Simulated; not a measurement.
Relaxed free-standing sheet of VO₂ (a trial structure of the 1T type):

```xyz
3
Lattice="2.8690 0.0000 0.0000 -1.4345 2.4846 0.0000 0.0000 0.0000 32.0000" Properties=species:S:1:pos:R:3 pbc="T T F"
V     0.0000    0.0000   16.0000
O     0.0000    1.6564   17.0027
O     1.4345    0.8282   14.9973
```

Theory: DFT PBE+D3(BJ), scalar-relativistic, plane waves, PAW. Settings: cutoff 420 eV, Γ-centred mesh 18×18×1 on the computed 3-atom cell, Gaussian smearing of 0.10 eV; collinear spin from starting moments 0.86 0 0 μB. No periodic images along c.

```yaml
Band_gap_on_the_sampled_k_points: none (metal)
Work_function: 6.53 eV
Moment: 1.00 μB per cell
Bader_charges_e: V1 2.06, O2 -1.03, O3 -1.03
```

The cell holds one magnetic atom, so it can only be ferromagnetic; an antiferromagnetic order may lie lower.

Cost: 1 run of about 0.85 core-minutes, on Intel Xeon 6975P-C (Granite Rapids) (shared hosts).